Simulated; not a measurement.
**CdTe (wurtzite): gap against strain (uniaxial along z, other directions held)**

Wurtzite CdTe, relaxed with r2SCAN in a plane-wave code, then strained (uniaxial along z, other directions held; changes of length per length, axes as in the cell below) with the atoms relaxed again within the symmetry that is left. It is hexagonal, P6_3mc (No. 186); conventional cell a = 4.634 Å, c = 7.596 Å, 35.32 Å³ an atom. Around Cd lie 4 Te at 2.84 Å; around Te lie 4 Cd at 2.84 Å. Spin-unpolarised throughout. Whether this structure exists isn't addressed.

```yaml
crystal:
  lattice:
    - [4.63411, 0.00000, 0.00000]
    - [-2.31705, 4.01326, 0.00000]
    - [0.00000, 0.00000, 7.59631]
  atoms:
    - { symbol: Cd, position: [0.33333, 0.66667, 0.00027] }
    - { symbol: Cd, position: [0.66667, 0.33333, 0.50027] }
    - { symbol: Te, position: [0.33333, 0.66667, 0.37473] }
    - { symbol: Te, position: [0.66667, 0.33333, 0.87473] }
```

Gaps are the least over each mesh (PBE 6×6×4, r2SCAN 6×6×4 when unstrained) and the special points, which keep their unstrained names; stress is the change from the unstrained cell, compression positive.

| strain (%) | gap, PBE (eV) | gap, r2SCAN (eV) | edges, r2SCAN | stress along the strain, r2SCAN (GPa) | energy rise, r2SCAN (meV/atom) |
| --- | --- | --- | --- | --- | --- |
| -5.59 | 0.800 | 1.327 | Γ | +4.14 | 24.5 |
| -1.0 | 0.747 | 1.264 | Γ | +0.70 | 0.7 |
| 0.0 | 0.696 | 1.208 | Γ | 0.00 | 0.0 |
| +4.0 | 0.498 | 0.982 | Γ | -2.58 | 12.0 |

Between zero and the nearest strains the slope of the r2SCAN gap against strain is -0.056 eV per percent for negative and -0.056 for positive strain.

No spin-orbit coupling is included; it can move band edges with weight on the heavy atoms by tenths of an eV.

Wall times with 4 atoms in the input: PBE single point (4 runs), 2.9 to 15 s each; r2SCAN single point (4 runs), 4.3 to 24 s each. They ran on 2 to 4 threads of Arm Neoverse N1 (where recorded). Launch command of the longest: `dft run input.yaml --threads 2 --pin off --max-ram 2211MiB --backend cpu --events-out ev --progress --plain --runs-dir out`. This isn't a like-for-like benchmark. Some hosts were shared, so the times are rough. The program was a development build.
